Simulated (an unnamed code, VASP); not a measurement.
**Two plane-wave programs on MgSe**

INCAR

```
PREC = Accurate
ENCUT = 520
EDIFF = 1E-6
ISMEAR = -1
SIGMA = 0.02
LREAL = False
LASPH = True
NELM = 100
ALGO = Normal
ISIF = 2
LWAVE = False
LCHARG = True
GGA = PE
LELF = True
LVHAR = True
NBANDS = 11
```

KPOINTS

```
Automatic mesh
0
Gamma
  8 8 8
```

File POSCAR:

```
MgSe
1.0
    0.0000000000      2.9735414851      2.9735414851
    2.9524293406      0.0000000000      2.9735414851
    2.9524293406      2.9735414851      0.0000000000
Mg Se
1 1
Direct
    0.0000000000      0.0000000000      0.0000000000
    0.2500000000      0.2500000000      0.2500000000
```

Input for the unnamed code:

```yaml
crystal:
  lattice:
    - [0.0, 2.9735414851, 2.9735414851]
    - [2.9524293406, 0.0, 2.9735414851]
    - [2.9524293406, 2.9735414851, 0.0]
  atoms:
    - { symbol: Mg, position: [0.0, 0.0, 0.0] }
    - { symbol: Se, position: [0.25, 0.25, 0.25] }
kpoints:
  mp_grid: { grid: [8, 8, 8] }
  band_path:
    path:
      - [0.0, 0.0, 0.0]
      - [-0.5, -0.5, 0.0]
      - [-0.375, -0.375, 0.25]
      - [-0.375, 0.0, 0.375]
      - [0.0, 0.0, 0.5]
      - [-0.5, -0.25, 0.25]
    npoints: 1
hamiltonian:
  xc: pbe
scf:
  occupations: { method: fermi_dirac, width: 0.02 }
  n_extra_bands: 4
output:
  forces: true
  stress: true
  eigenvalues: true
```

Change from the starting cell: uniaxial_x strain -0.7%.

Alike in both runs: task single point; functional PBE; k mesh 8 × 8 × 8; occupations fermi-dirac, width 0.02 eV; no spin polarisation.

```csv
,VASP,unnamed code
version,VASP 6.6.1,unnamed code
potentials or method,"VASP PAW PBE potentials, release 64 (Mg, Se)","plane waves, PAW"
plane-wave cutoff (eV),520,420
valence electrons in the cell,8,26
```

```csv
,VASP,unnamed code,unnamed code less VASP
gap on the k mesh at the Fermi level (eV),2.66,2.66,+0.007
pressure (GPa),1.5,1.5,+0.04
largest component of the traceless stress (GPa),0.08,0.08,-0.001
```

With one functional, cell and mesh, what is left measures potentials, basis and numerics. The two sets of potentials don't hold the same shells in valence.
